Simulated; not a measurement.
Theory: DFT PBE, scalar-relativistic, plane waves, PAW. Several structures of PtSeS₄ were relaxed, and the powder pattern of one of them was computed from 10° to 70° in 2θ (λ = 1.5406 Å; lines under 1 % are left out).

Cu Kα1 powder pattern (kinematic, no thermal factors).
```csv
2θ (°),relative intensity
13.62,100
20.48,7
27.43,5
28.78,23
29.61,12
31.96,63
34.48,1
35.59,7
40.18,48
41.66,2
45.51,5
50.99,17
51.42,22
51.51,3
53.04,18
55.52,3
56.61,3
57.84,3
58.87,4
59.61,3
60.08,2
61.46,10
63.01,2
63.73,1
64.73,7
66.83,11
67.88,4
```

Task: Which structure gives it?
A.

Space group I-42m (No. 121). a = 5.779 Å, b = 5.779 Å, c = 11.014 Å, α = 90.00°, β = 90.00°, γ = 90.00°
```csv
atom,site,symmetry,x,y,z
Pt,2b,-42m,0.5000,0.5000,0.0000
Se,2a,-42m,0.0000,0.0000,0.0000
S,8i,..m,0.7609,0.7609,0.4009
```

B.

Space group P-43m (No. 215). a = 5.352 Å, b = 5.352 Å, c = 5.352 Å, α = 90.00°, β = 90.00°, γ = 90.00°
| atom | site | symmetry | x | y | z |
| --- | --- | --- | --- | --- | --- |
| Pt | 1a | -43m | 0.0000 | 0.0000 | 0.0000 |
| Se | 1b | -43m | 0.5000 | 0.5000 | 0.5000 |
| S | 4e | .3m | 0.2422 | 0.2422 | 0.2422 |

C.

Space group P-3m1 (No. 164). a = 3.579 Å, b = 3.579 Å, c = 12.997 Å, α = 90.00°, β = 90.00°, γ = 120.00°
| atom | site | symmetry | x | y | z |
| --- | --- | --- | --- | --- | --- |
| Pt | 1b | -3m. | 0.0000 | 0.0000 | 0.5000 |
| Se | 1a | -3m. | 0.0000 | 0.0000 | 0.0000 |
| S | 2d | 3m. | 0.6667 | 0.3333 | 0.5943 |
| S | 2d | 3m. | 0.6667 | 0.3333 | 0.1126 |

D.

Space group I422 (No. 97). a = 5.723 Å, b = 5.723 Å, c = 6.688 Å, α = 90.00°, β = 90.00°, γ = 90.00°
| atom | site | symmetry | x | y | z |
| --- | --- | --- | --- | --- | --- |
| Pt | 2a | 422 | 0.0000 | 0.0000 | 0.0000 |
| Se | 2b | 422 | 0.0000 | 0.0000 | 0.5000 |
| S | 8j | ..2 | 0.1237 | 0.6237 | 0.2500 |

Result: C. Its strongest line, at 2θ = 13.62°, has d = λ/(2 sin θ) = 6.499 Å and is the (0 0 2) reflection of the conventional P-3m1 cell with a = 3.579 Å, c = 12.997 Å. The others have their strongest lines at 27.2° (A); 23.5° (B); 34.8° (D).

The cells needn't be stable.
